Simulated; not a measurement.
Theory: DFT PBE, scalar-relativistic, plane waves, PAW, and for the lanthanide a 4f-in-core norm-conserving potential. Settings: cutoff 690 eV, Γ-centred meshes spaced at most about 0.3 Å⁻¹ (2π included), Gaussian smearing. No spin polarisation.

Each guess is relaxed in cell and atoms at zero pressure, on a coarse mesh first where it starts far from rest and then on a converged one. The steps can't lower the symmetry of the start, but it can rise. Energies are static (0 K, no zero-point motion).

Two unrelaxed guesses for RbHoBr4:

A.

```xyz
6
Lattice="4.6105 0.0000 0.0000 -2.3052 3.9928 0.0000 0.0000 0.0000 10.1145" Properties=species:S:1:pos:R:3 pbc="T T T"
Rb    0.0000    0.0000    0.0000
Ho    0.0000    0.0000    5.0573
Br    0.0000    2.6619    7.7521
Br    0.0000    2.6619    2.3624
Br    2.3053    1.3309    7.7521
Br    2.3053    1.3309    2.3624
```

B.

```xyz
6
Lattice="4.9576 0.0000 0.0000 -2.4788 4.2934 0.0000 0.0000 0.0000 10.1689" Properties=species:S:1:pos:R:3 pbc="T T T"
Rb    0.0000    0.0000    0.0000
Ho    0.0000    0.0000    5.0845
Br    0.0000    0.0000    7.5278
Br    0.0000    0.0000    2.6411
Br    0.0000    2.8623    5.0845
Br    2.4788    1.4311    5.0845
```

Question: Do they relax into the same structure? If not, which is lower?

Answer: No. B ends lower, by 0.55 eV/atom. A: P6/mmm at 31.0 Å³/atom → P6/mmm at 32.4 Å³/atom; B: P6/mmm at 36.1 Å³/atom → P6/mmm at 48.7 Å³/atom. Counting Br atoms around Ho and Rb (those within 1.25 times the shortest such distance or 1.15 times the sum of covalent radii, 1.27 where that leaves under three; a plus sign parts nearer from farther groups), the end of A has Rb 12, Ho 12 and the end of B has Rb 2, Ho 2+6. End of A. Conventional cell: a = 5.252 Å, c = 8.129 Å. Around Rb lie 12 Br at 3.88 Å and 2 Ho at 4.06 Å; around Ho lie 12 Br at 3.45 Å and 2 Rb at 4.06 Å; Br has 3 Br at 3.03 Å, 1 Br at 3.30 Å, 3 Ho at 3.45 Å and 3 Rb at 3.88 Å. End of B. Conventional cell: a = 5.371 Å, c = 11.697 Å. Around Rb lie 2 Br at 3.09 Å; around Ho lie 2 Br at 2.76 Å and 6 Br at 3.10 Å; Br on a site of symmetry 6mm is surrounded by 1 Ho at 2.76 Å and 1 Rb at 3.09 Å; 1 more site not described.

Ends held by symmetry can be saddle points. Neither end is the lowest form computed: that has space group P4/mmm (No. 123) and lies 232 meV/atom below the better end.

Some structure types and database cells were kept out of the candidates from the start, so a known form may be missing.

The lanthanide is trivalent by construction, without f bands, f moments or other valences.
